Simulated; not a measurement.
## Sb started on a Ga site next to Ga started in the widest void in zincblende GaSb, 65 atoms, charge −1

All numbers come from an electronic-structure code (PAW, plane waves, no spin–orbit coupling) at the single k point (¼, ¼, ¼) without its symmetry partners. The atoms were relaxed with PBEsol in a fixed cell; other functionals are single points on those atoms unless said otherwise. The valence top and gap of the host come from its small cell on a dense mesh, with the band extrema sought between the mesh points, lined up by the mean potential, PBEsol gap 0.00 eV, r²SCAN gap 0.48 eV. The charge correction uses an assumed dielectric constant of 15.7.

Cell: a = 12.227 Å, b = 12.227 Å, c = 12.227 Å, α = 90.00°, β = 90.00°, γ = 90.00°.

Nearest atoms after relaxation, from the placed atom (for vacancies from the middle of the vacant sites): Ga at 2.81 Å, Sb at 2.87 Å, Sb at 2.98 Å, Sb at 2.98 Å, Sb at 2.98 Å.

Chemical potentials μ are those of reference phases of the elements at zero temperature by the same functional (the usual solids, diamond for C, grey Sn, and the molecules H2, N2, O2, F2, Cl2, Br2 and S8).

```tsv
functional	E(defect) − E(host) − Σ nμ + q·E_VBM (eV)	monopole (eV)	alignment (eV)	formation energy at E_F = VBM (eV)	moment (μB)	wall time, shared host
PBEsol	3.86	0.11	-0.18	3.79	0.0	9.7 s on NVIDIA GB200 (relaxation)
r²SCAN	5.34	0.11	-0.18	5.27	0.0	10 s on NVIDIA GB200
```

How does the monopole term follow by hand for this cubic cell?

q²·α·e²/(4πε₀)/(2εL) with the Madelung constant α = 2.837 and e²/4πε₀ = 14.40 eV·Å: 1 × 2.837 × 14.40 / (2 × 15.7 × 12.227) = 0.11 eV.

r²SCAN one-electron levels near the gap (the ten most localised at most), from the host's valence top, not corrected for the charge's images:

| level (eV) | spin | filling | atoms sharing it | element of the atom with most weight |
| --- | --- | --- | --- | --- |
| 0.39 | up | 1.00 | 18.1 | Sb |
| 0.39 | down | 1.00 | 18.1 | Sb |

The charge may sit partly in a band of the host, at the cell's one k point and not at the band edge; then the formation energy is too high and the charge correction doesn't apply as it stands.

All elements are taken at their own reference at once; growth conditions shift these energies, within the limits that competing phases set.

One k point and a cell of this size can leave errors of several tenths of an eV in such numbers.
